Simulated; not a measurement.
# Is this NbMo3S8 structure stable?

The structure comes from a generated guess, relaxed at this level; another structure or a mixture of phases may lie lower.

The calculation used DFT PBE, scalar-relativistic, plane waves, PAW. Cutoff 420 eV, Γ-centred 12×12×2 mesh (12-atom cell), Gaussian smearing of 0.10 eV, no spin polarisation.

```cif
data_structure
_symmetry_space_group_name_H-M 'P 1'
_symmetry_Int_Tables_number 1
_cell_length_a 3.2263
_cell_length_b 3.2263
_cell_length_c 28.9042
_cell_angle_alpha 90.000
_cell_angle_beta 90.000
_cell_angle_gamma 120.000
_cell_volume 260.56
loop_
_atom_site_label
_atom_site_type_symbol
_atom_site_fract_x
_atom_site_fract_y
_atom_site_fract_z
_atom_site_occupancy
Nb1 Nb 0.00000 0.00000 0.00000 1
Mo1 Mo 0.00000 0.00000 0.50000 1
Mo2 Mo 0.00000 0.00000 0.24320 1
Mo3 Mo 0.00000 0.00000 0.75680 1
S1 S 0.33333 0.66667 0.05547 1
S2 S 0.33333 0.66667 0.55359 1
S3 S 0.66667 0.33333 0.18963 1
S4 S 0.66667 0.33333 0.70321 1
S5 S 0.66667 0.33333 0.29679 1
S6 S 0.66667 0.33333 0.81037 1
S7 S 0.33333 0.66667 0.94453 1
S8 S 0.33333 0.66667 0.44641 1
```

The zero of energy is the elements' standard structures at the same level; no fitted shifts are applied.

Q: These tests were run: energy against the elements; phonons at Γ. What do they show?

A:

```json
{"test": "energy against the elements", "result": "−0.92 eV/atom"}
{"test": "phonons at Γ", "result": "lowest optical mode ≈0 cm⁻¹"}
```

It fails none of these tests outright. Whether a mixture of other phases lies lower isn't tested here. Phonons away from Γ weren't computed. Undecided within the accuracy: phonons at Γ.

Weakly bound directions are ill-defined at this level, which has no dispersion term. An odd number of electrons in the primitive cell allows no gap without spin; a larger cell or a magnetic state could open one. The reference form of S is held partly by dispersion forces, which this level lacks. The run for the phonons used a 12×12×2 k mesh and Fermi–Dirac smearing of 0.15 eV.

Wall times, where recorded: PBE single point (12 atoms), 31 s; PBE cell relaxation (2 runs, 12 atoms), 4.1 to 4.5 min each; PBE phonon run, 22 min. They ran on 4 threads of Intel Xeon at 2.5 GHz (Skylake/Cascade Lake). Launch command: `dft run input.yaml --threads 4 --pin off --max-ram 8192MiB --backend cpu --events-out ev --progress --plain --runs-dir out`. Each time covers all that its run computed. The hosts were shared with other jobs. The program was a development build.
